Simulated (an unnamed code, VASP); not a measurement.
# Cross-check of SiGe2 between VASP and the unnamed code

Wanted: the spread between two codes on one cell, functional and k mesh. The cell is generated by rule, not measured, and may not be a known phase. The cell is taken from a series of runs on this material, whose earlier steps may have relaxed, scaled, displaced or heated it; both programs get it as it stands.

Method: plane waves, with VASP 6.6.1 beside it; r2SCAN, in the unnamed code.

The structure was built from a prototype and need not be the compound's stable phase.

## (1) The starting structure

It takes space group R-3m (No. 166, trigonal). The conventional cell has a = 7.478 Å, b = 7.478 Å, c = 18.318 Å, α = 90.00°, β = 90.00°, γ = 120.00°. Nearest to Si lie 4 Ge at 2.21 to 2.37 Å. Nearest to Si lie 4 Ge at 2.32 to 2.37 Å. Nearest to Ge lie 2 Si at 2.32 to 2.37 Å. Nearest to Ge lie 2 Si at 2.21 to 2.37 Å. Farther neighbours are not listed.

## (2) the unnamed code: single point, r2SCAN

The unnamed code runs on its default PAW (the set named soft_2) files.

A single point takes one fixed geometry, so differences don't come from the geometry; what else differs is listed under the comparison.

Input file input.yaml:

```yaml
crystal:
  lattice:
    - [5.2880224348, 5.2880224348, 0.0]
    - [5.2880224348, 0.0, 5.2880224348]
    - [5.2880224348, 0.0, -5.2880224348]
  atoms:
    - { symbol: Si, position: [-0.0204200448, 0.5102100224, 0.4897899776] }
    - { symbol: Si, position: [0.0204200448, -0.0102100224, 1.0102100224] }
    - { symbol: Si, position: [0.5204200448, 0.2397899776, 0.7602100224] }
    - { symbol: Si, position: [0.4795799552, 0.7602100224, 0.2397899776] }
    - { symbol: Ge, position: [0.2294304699, 0.1515318065, 0.8484681935] }
    - { symbol: Ge, position: [0.2705695301, 0.5984681935, 0.4015318065] }
    - { symbol: Ge, position: [0.7619245528, 0.1190377236, 0.8809622764] }
    - { symbol: Ge, position: [0.7380754472, 0.6309622764, 0.3690377236] }
    - { symbol: Ge, position: [0.2294304699, 0.6190377236, 0.8484681935] }
    - { symbol: Ge, position: [0.2705695301, 0.1309622764, 0.4015318065] }
    - { symbol: Ge, position: [0.696936387, 0.1515318065, 0.3809622764] }
    - { symbol: Ge, position: [0.803063613, 0.5984681935, 0.8690377236] }
kpoints:
  mp_grid: { grid: [8, 8, 8] }
hamiltonian:
  xc: r2scan
scf:
  occupations: { method: methfessel_paxton, width: 0.2 }
output:
  forces: true
  stress: true
  eigenvalues: true
```

Started as:

```
> dft run input.yaml --threads 8 --pin off --max-ram 14336MiB --backend cpu --events-out ev --progress --plain --runs-dir out
```

Numbers of over 12 decimals in the logs are rounded to 6 here.

Output:

```text
Engine: dft, aarch64-unknown-linux-gnu
Pseudopotentials: kind: paw
Pseudopotential: Si, paw, valence charge 4, recommended cutoff 500 eV (meta_gga), Si.paw
Pseudopotential: Ge, paw, valence charge 14, recommended cutoff 500 eV (meta_gga), Ge.paw
Functional definition: r2SCAN
  parameter k0 = 0.174
  parameter k1 = 0.065
  parameter a1 = 4.9479
  exchange = r2scan_x(k0 = k0, k1 = k1, a1 = a1)
  correlation = r2scan_c
Crystal: 12 atoms, lattice volume = 295.740 Å³
Basis set: ecut = 500 eV, 7583 PW (Γ), exchange–correlation on 240×240×240 points (64 copies of the dense FFT grid, shifted against one another)
Bands: 77, of which v1, the nominal top of the filled ones, is band 64 counted from 1 (63 counted from 0)
Symmetry: 12 space group operations
Space group: R-3m (ITA 166), of the structure as read, at distance tolerance 6.7e-5 Å
k-points: 65 of 512
Non-local potential: Si, projectors of the file, l = 0: 2, l = 1: 2, l = 2: 2
Non-local potential: Ge, projectors of the file, l = 0: 2, l = 1: 2, l = 2: 3, l = 3: 1
PAW form: soft (Blöchl's): semilocal exchange-correlation on the pseudo side does not see the compensation charge
PAW frozen core: Si, regenerated for the run's functional (the file was generated under x = pbe(κ = 0.804, μ = 0.219515), c = pbe(β = 0.066725))
PAW frozen core: Ge, regenerated for the run's functional (the file was generated under x = pbe(κ = 0.804, μ = 0.219515), c = pbe(β = 0.066725))
PAW one-centre angular grid: Si, 302 points (default); XC on 160 Gauss nodes
PAW one-centre angular grid: Ge, 590 points (default); XC on 160 Gauss nodes
Initial density: superposition of atomic densities (neutral atoms: chi_scale 0, normalization atom), corrected by the library's trained network
Initial wavefunctions: pseudopotential atomic-orbital guess
Functional: x = r2scan, c = r2scan; τ floored in thin density (d = 2e-4 eV/Å³)
SCF iter   1: F=—  HF=-36968.972758 eV  |F-HF|=—  |Δ(HF+E_count)|=         —  Δρ=8.00e-3  dr2=2.70e-1  dr2_τ=2.77e-2  ethr=1.77e-3  ⟨swp⟩=7.2  Hψ=19237  notcnv=0
preconditioner: auto → Kerker (q_TF=auto, 2.373 Å⁻¹)  [metal: Δε(μ)=0.031 eV  Ē_g=7.515 eV  σ=0.200 eV  W_gap=0.13  n_scr=58 (ndim 8)  ℏωp=15.0 eV  f_vac=0.000  D(μ)=6.50/eV (n_scr^D=50)]
SCF iter   2: F=—  HF=-36968.998573 eV  |F-HF|=—  |Δ(HF+E_count)|=   2.58e-2  S|Δr|=    0.00e0  Δρ=4.06e-3  dr2=8.59e-2  dr2_τ=2.13e-4  ethr=2.11e-4  ⟨swp⟩=2.0  Hψ=9944  notcnv=0
SCF iter   3: F=—  HF=-36968.983691 eV  |F-HF|=—  |Δ(HF+E_count)|=   1.49e-2  S|Δr|=    0.00e0  Δρ=1.94e-3  dr2=1.80e-2  dr2_τ=1.25e-4  ethr=6.71e-5  ⟨swp⟩=2.0  Hψ=5836  notcnv=0
SCF iter   4: F=—  HF=-36968.979675 eV  |F-HF|=—  |Δ(HF+E_count)|=   4.02e-3  S|Δr|=    0.00e0  Δρ=3.66e-4  dr2=6.62e-4  dr2_τ=3.35e-6  ethr=1.41e-5  ⟨swp⟩=2.0  Hψ=6248  notcnv=0
SCF iter   5: F=—  HF=-36968.979879 eV  |F-HF|=—  |Δ(HF+E_count)|=   2.04e-4  S|Δr|=    0.00e0  Δρ=1.26e-4  dr2=1.21e-4  dr2_τ=5.32e-7  ethr=5.17e-7  ⟨swp⟩=2.0  Hψ=6409  notcnv=0
SCF iter   6: F=—  HF=-36968.979929 eV  |F-HF|=—  |Δ(HF+E_count)|=   4.96e-5  S|Δr|=    0.00e0  Δρ=4.09e-5  dr2=1.49e-5  dr2_τ=7.18e-8  ethr=9.49e-8  ⟨swp⟩=2.0  Hψ=8939  notcnv=0
SCF iter   7: F=—  HF=-36968.979904 eV  |F-HF|=—  |Δ(HF+E_count)|=   2.49e-5  S|Δr|=    0.00e0  Δρ=2.22e-5  dr2=2.47e-6  dr2_τ=1.29e-8  ethr=1.16e-8  ⟨swp⟩=2.0  Hψ=9095  notcnv=0  defer=30
SCF iter   8: F=—  HF=-36968.979903 eV  |F-HF|=—  |Δ(HF+E_count)|=   6.57e-7  S|Δr|=    0.00e0  Δρ=1.19e-5  dr2=8.76e-7  dr2_τ=3.54e-9  ethr=1.93e-9  ⟨swp⟩=2.0  Hψ=9002  notcnv=0  defer=33
SCF iter   9: F=—  HF=-36968.979903 eV  |F-HF|=—  |Δ(HF+E_count)|=   1.18e-7  S|Δr|=    0.00e0  Δρ=3.94e-6  dr2=1.23e-7  dr2_τ=3.35e-10  ethr=6.84e-10  ⟨swp⟩=2.0  Hψ=8995  notcnv=0  defer=37
SCF iter  10: F=-36968.979903 eV  HF=-36968.979903 eV  |F-HF|=2.04e-10  |Δ(HF+E_count)|=   1.03e-8  S|Δr|=    0.00e0  Δρ=8.63e-7  dr2=5.92e-9  dr2_τ=1.87e-11  ethr=7.81e-11  ⟨swp⟩=10.8  Hψ=19483  notcnv=0
SCF 1 converged in 10 iterations: F = -36968.979903 eV  dr2 = 5.92e-9
  greatest PAW one-centre occupation: 0.998 electrons in one spin orbital (limit 2), on the Ge atom at site 7 (counted from 0), in its partial waves of l = 2
SCF converged after 10 iterations
Stability not checked: this state was not tested for a lower state beside it, because cold or Methfessel-Paxton smearing, or corrected tetrahedra, fill the levels in a way that the test cannot read (fill_not_monotonic; see scf.lower_state_search)
Free energy (F): -36968.979903 eV
Harris-Foulkes:  -36968.979903 eV  (|F-HF|=2.04e-10)
Internal energy: -36968.969908 eV  (E = F + TS)
E sigma→0 (E₀):  -36968.977404 eV
Entropy (-TS):   -0.009995 eV (-0.833 meV/atom)
Fermi energy:    6.470902 eV
--- Per-component energies (eV) ---
  E_band       = -1482.418024
  E_kinetic    = 1033.889127
  E_local      = -21238.976893  (includes V_loc(G=0)·N_el)
  E_nonlocal   = 3441.945844
  E_hartree    = 9276.722438
  E_xc         = -749.148709
  E_vxc        = -730.333594  (∫ρ·V_xc dr)
  E_paw        = -18332.420537  (= ΣΔE_a)
  E_vpaw       = -2581.755100  (= ΣTr[D̂ρ^β])
  E_aug_tail   = 0.000154  (compensation charges beyond the density's cutoff)
  E_vtau       = 39.370159  (kinetic-family band-sum trace: ∫τ·v_τ [+ j·A + Jᵃ·Aᵃ] dr)
  E_ewald      = -10391.989474
  E_core_change = -8.991858  (= ΣΔE_core)
  E_smearing   = -0.009995  (= −TS)
  E_closure    = -0.000000  (closes the sum)
  Σ components = -36968.979903   (vs F -36968.979903, Δ=0.00e0)
--- Forces (eV/Å), atoms counted from 1 ---
  atom   1  Si     0.27353774     0.27353774    -0.27353774
  atom   2  Si     0.10280675     0.10280675    -0.10280675
  atom   3  Si    -0.27353774    -0.27353774     0.27353774
  atom   4  Si    -0.10280675    -0.10280675     0.10280675
  atom   5  Ge    -0.47645137    -0.47645137     1.35500504
  atom   6  Ge     0.47645137     0.47645137    -1.35500504
  atom   7  Ge     0.68424871     0.68424871    -0.68424871
  atom   8  Ge    -0.68424871    -0.68424871     0.68424871
  atom   9  Ge    -1.35500504    -0.47645137     0.47645137
  atom  10  Ge     1.35500504     0.47645137    -0.47645137
  atom  11  Ge    -0.47645137    -1.35500504     0.47645137
  atom  12  Ge     0.47645137     1.35500504    -0.47645137
  max |Σ_I F_I| component: 2.22e-16 eV/Å
--- Stress (GPa, compression-positive) ---
       -1.540879      -0.269870       0.269870
       -0.269870      -1.540879       0.269870
        0.269870       0.269870      -1.540879
  P = ⅓ Tr σ = -1.5409 GPa (-15.409 kbar)
--- Band table (eV; the first three rows and the last of 65) ---
  k-point 0: bands = [... 60 lower, 6.0244, 6.5541, 6.5650, 7.2588, 7.2588, 7.2942, 7.6538, 7.9495, ... 9 higher]
  k-point 1: bands = [... 60 lower, 5.9452, 6.5508, 6.7793, 6.8114, 7.2728, 7.2848, 7.8545, 8.0495, ... 9 higher]
  k-point 2: bands = [... 60 lower, 5.7109, 6.2224, 6.2759, 6.6774, 7.0863, 7.3014, 7.5814, 7.7145, ... 9 higher]
  k-point 64: bands = [... 60 lower, 5.0659, 5.4120, 5.4120, 5.5778, 7.1098, 7.1098, 7.1239, 7.2694, ... 9 higher]
```

Run time: 52 s. Hardware: 8 threads of Arm Neoverse N1, shared host; peak memory 3.3 GiB.

Reading the cycles: dr2 is the Hartree energy of the density residual (eV), the measure of convergence; HF is the Harris–Foulkes estimate of the energy, which meets the free energy F at convergence.

The run ends at a pressure of -1.54 GPa, with forces up to 1.5 eV/Å.

## (3) VASP: single point, r2SCAN

The same cell, functional, mesh and smearing now go to VASP, with its own data sets.

Lines of VASP's logs that name or quote its potential files are left out.

Input file INCAR:

```
SYSTEM = SiGe2
PREC = Accurate
ENCUT = 550
EDIFF = 1E-06
NELM = 120
ISMEAR = 1
SIGMA = 0.2
LREAL = .FALSE.
ALGO = Normal
METAGGA = R2SCAN
LASPH = .TRUE.
NBANDS = 79
LORBIT = 11
LWAVE = .FALSE.
LCHARG = .FALSE.
ISIF = 2
GGA_COMPAT = .FALSE.
LMIXTAU = .TRUE.
KPAR = 2
```

Input file POSCAR:

```
SiGe2
1.0
    5.2880224348      5.2880224348      0.0000000000
    5.2880224348      0.0000000000      5.2880224348
    5.2880224348      0.0000000000     -5.2880224348
Si Ge
4 8
Direct
    0.9795799552      0.5102100224      0.4897899776
    0.0204200448      0.9897899776      0.0102100224
    0.5204200448      0.2397899776      0.7602100224
    0.4795799552      0.7602100224      0.2397899776
    0.2294304699      0.1515318065      0.8484681935
    0.2705695301      0.5984681935      0.4015318065
    0.7619245528      0.1190377236      0.8809622764
    0.7380754472      0.6309622764      0.3690377236
    0.2294304699      0.6190377236      0.8484681935
    0.2705695301      0.1309622764      0.4015318065
    0.6969363870      0.1515318065      0.3809622764
    0.8030636130      0.5984681935      0.8690377236
```

Input file KPOINTS:

```
Automatic mesh
0
Gamma
8 8 8
0 0 0
```

The projector-augmented-wave data sets are Si and Ge_d (PBE family, release 64).

Started as:

```
> mpirun -np 2 vasp_std
```

Output:

```text
[banner, memory and clock lines left out]
running    2 mpi-ranks, on    1 nodes
 distrk:  each k-point on    1 cores,    2 groups
 distr:  one band on    1 cores,    1 groups

 POSCAR found type information on POSCAR SiGe
 POSCAR found :  2 types and      12 ions
|                                                                             |
|               ----> ADVICE to this user running VASP <----                  |
|                                                                             |
|     You enforced a specific xc type in the INCAR file but a different       |
|     [... a line on the potential file left out ...]
|     I HOPE YOU KNOW WHAT YOU ARE DOING!                                     |
|                                                                             |

 LDA part: xc-table for (None), standard interpolation
 POSCAR, INCAR and KPOINTS ok, starting setup
 FFT: planning ... GRIDC
 FFT: planning ... GRID_SOFT
 FFT: planning ... GRID
 WAVECAR not read
 entering main loop
       N       E                     dE             d eps       ncg     rms          rms(c)
DAV:   1     0.164639172180E+04    0.16464E+04   -0.59290E+04 13160   0.394E+03
DAV:   2     0.205894588746E+03   -0.14405E+04   -0.13773E+04 10270   0.119E+03
DAV:   3    -0.114421247302E+03   -0.32032E+03   -0.30527E+03 10773   0.267E+02
DAV:   4    -0.148043168515E+03   -0.33622E+02   -0.32284E+02 12109   0.929E+01
DAV:   5    -0.149486137701E+03   -0.14430E+01   -0.14244E+01 11620   0.206E+01    0.102E+01
DAV:   6    -0.141419548992E+03    0.80666E+01   -0.23163E+00 11383   0.124E+01    0.607E+00
DAV:   7    -0.129887500180E+03    0.11532E+02   -0.28158E+00 11166   0.808E+00    0.184E+00
DAV:   8    -0.133855878456E+03   -0.39684E+01   -0.14793E+00 11051   0.505E+00    0.806E-01
DAV:   9    -0.135453162470E+03   -0.15973E+01   -0.56984E-01 11312   0.272E+00    0.613E-01
DAV:  10    -0.135952932853E+03   -0.49977E+00   -0.26022E-01 12223   0.261E+00    0.339E-01
DAV:  11    -0.134800985699E+03    0.11519E+01   -0.68357E-01 11532   0.293E+00    0.217E-01
DAV:  12    -0.135515110631E+03   -0.71412E+00   -0.50648E-01 10403   0.211E+00    0.169E-01
DAV:  13    -0.135525864265E+03   -0.10754E-01   -0.11629E-02 11852   0.568E-01    0.127E-01
DAV:  14    -0.135528211413E+03   -0.23471E-02   -0.32393E-03 12493   0.242E-01    0.874E-02
DAV:  15    -0.135528524296E+03   -0.31288E-03   -0.49680E-04 12020   0.107E-01    0.772E-02
DAV:  16    -0.135528037762E+03    0.48653E-03   -0.39820E-04 14983   0.130E-01    0.505E-02
DAV:  17    -0.135528611001E+03   -0.57324E-03   -0.12444E-03 12099   0.270E-01    0.307E-02
DAV:  18    -0.135528670064E+03   -0.59063E-04   -0.12702E-04 12968   0.995E-02    0.163E-02
DAV:  19    -0.135528712419E+03   -0.42355E-04   -0.44266E-05 10100   0.448E-02    0.100E-02
DAV:  20    -0.135529018379E+03   -0.30596E-03   -0.14915E-04 13277   0.551E-02    0.291E-03
DAV:  21    -0.135529049070E+03   -0.30691E-04   -0.26300E-05 10917   0.307E-02    0.405E-03
DAV:  22    -0.135529049811E+03   -0.74122E-06   -0.27460E-06  8863   0.981E-03
   1 F= -.13552905E+03 E0= -.13552574E+03  d E =-.994019E-02
```

[end of part 1 of 2]

[Lines on the potential files, build, host, timing and source positions are cut from VASP's logs without a mark.]

[Logs are printed without paths, hosts, clocks, repeated set-up lines and the standing remarks that a program may print on its own settings, such as how far it seeks lower states.]

[Hosts, paths, dates, database ids (printed as entryN), source tags and the programs' standing remarks are cut or masked in the printed files.]

[VASP runs that did not converge can be left out without a line of their own.]
